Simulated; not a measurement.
## BaHg (CsCl-type structure)

Method: PBE, scalar-relativistic; no spin polarisation; PAW, 420 eV, 8×8×8 k-mesh, Gaussian smearing of 0.05 eV; PAW files: the program's generated set soft_2.

```
CELL_PARAMETERS angstrom
4.20638 0.00000 0.00000
0.00000 4.20638 0.00000
0.00000 0.00000 4.20638
ATOMIC_POSITIONS crystal
Ba 0.00000 0.00000 0.00000
Hg 0.50000 0.50000 0.50000
```

The start was a prototype's sites filled with these elements, not a measured cell.

The run above is the reference. The same cell was run again with other input settings; several of them aren't fit for production, so the rows show the settings' effect and aren't properties of the material.

| keys changed | outcome | ΔE (meV/atom) | P (GPa) | gap on the mesh (eV) | cell moment (μB) | largest force component (eV/Å) | SCF iterations | rough core-seconds | new warnings |
| --- | --- | --- | --- | --- | --- | --- | --- | --- | --- |
| none (reference) | converged | 0.0 | 0.0 | metal | – | 0.000 | – | – | – |
| kpoints.mp_grid.grid: [8, 8, 8] → [6, 6, 6]; hamiltonian.dispersion: "d3bjatm" | converged | – | -1.1 | metal | – | 0.000 | 6 | 1.5 | – |
| basis.ecutwfc: 420 → "400 eV"; scf.mixing.algorithm: "broyden"; scf.mixing.beta: 0.7; scf.mixing.ndim: 2 | converged | 0.3 | 0.0 | metal | – | 0.000 | 6 | 2.2 | cutoff below recommended |
| kpoints.mp_grid.grid: [8, 8, 8] → [4, 4, 4]; scf.occupations.width: 0.05 → 0.001; scf.algorithm: "density_mixing" | converged | 11.5 | 0.1 | metal | – | 0.000 | 6 | 1.3 | – |
| scf.occupations.width: 0.05 → 0.005 | converged | 0.2 | 0.1 | metal | – | 0.000 | 6 | 2.4 | – |
| scf.convergence.dr2_threshold: 1e-06 | converged | 0.0 | 0.0 | metal | – | 0.000 | 6 | 3 | force scf threshold loose; stress scf threshold loose |
| scf.eigensolver.kind: "davidson" | converged | 0.0 | 0.0 | metal | – | 0.000 | 6 | 4 | – |

These changes also left energy (to 0.1 meV/atom), pressure, gap, moment and forces as in the reference: scf.convergence.dr2_threshold: 1e-08.

ΔE is the energy with the smearing extrapolated to zero. It is left out where the change alters the Hamiltonian or the spin treatment. The varied runs start from atomic densities (corrected by the program's trained start where that serves), with the default search for lower states unless a row changes it.

Problem. What happens with these changes: hamiltonian.pseudopotentials: {"kind": "paw", "source": "jth"}?

Solution. outcome converged, P (GPa) 0.2, gap on the mesh (eV) metal, largest force component (eV/Å) 0.000, SCF iterations 8, rough core-seconds 2.1, new warnings cutoff below recommended; radial quadrature taken.

Changing scf.eigensolver.kind only steers the path to self-consistency, so the energy stays within 0.5 meV/atom.

Other pseudopotential files need their own cutoff; where it is too low, pressure and moments show the cutoff and not the files.

The pair part of a dispersion correction pulls inward (a three-body part mostly pushes out), and in metals and ionic crystals with large ions it often overbinds.

1 further run (cut off, refused for memory, with changed atoms or starts, or in doubt) is left out.

Of the reference: No spin–orbit coupling, a notable omission for heavy elements.

Hardware for the timed runs behind this: 2 threads of Arm Neoverse V2. The hosts were shared with other jobs. The program was a development build.
